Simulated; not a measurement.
All numbers below come from an electronic-structure code, DFT PBE, scalar-relativistic, plane waves, PAW. All cells share a 420 eV cutoff and Γ-centred k meshes spaced at most about 0.3 Å⁻¹ (about 0.25 or finer for metals, 2π included). No spin polarisation.

Temperature and zero-point effects are left out.

Two forms of La2HfO2 were relaxed alike.

A.

```
CELL_PARAMETERS angstrom
1.78708 -8.88792 0.00000
1.78708 8.88792 0.00000
0.00000 0.00000 3.60082
ATOMIC_POSITIONS crystal
La 0.37166 0.62834 0.00000
La 0.62834 0.37166 0.00000
Hf 0.00000 0.00000 0.50000
O 0.11962 0.88038 0.50000
O 0.88038 0.11962 0.50000
```

B.

```
CELL_PARAMETERS angstrom
3.97241 0.00000 0.00000
-1.98620 3.44021 0.00000
0.00000 0.00000 9.20870
ATOMIC_POSITIONS crystal
La 0.66667 0.33333 0.70321
La 0.66667 0.33333 0.29679
Hf 0.00000 0.00000 0.00000
O 0.00000 0.00000 0.77640
O 0.00000 0.00000 0.22360
```

Question: Which is lower in energy, and by how much?

Answer: A is lower, by 64 meV/atom. A has space group Cmmm (No. 65), 22.9 Å³/atom and no gap on its mesh; B has space group P-6m2 (No. 187), 25.2 Å³/atom and no gap. Counting O atoms around Hf and La (those within 1.25 times the shortest such distance or 1.15 times the sum of covalent radii), A has La 4, Hf 2 and B has La 3, Hf 2. The denser one is the lower, and pressure would at first widen the difference. Both come from invented guesses.

These runs have no spin–orbit coupling, which can matter for Hf. Cells relaxed within their symmetry can be saddle points.
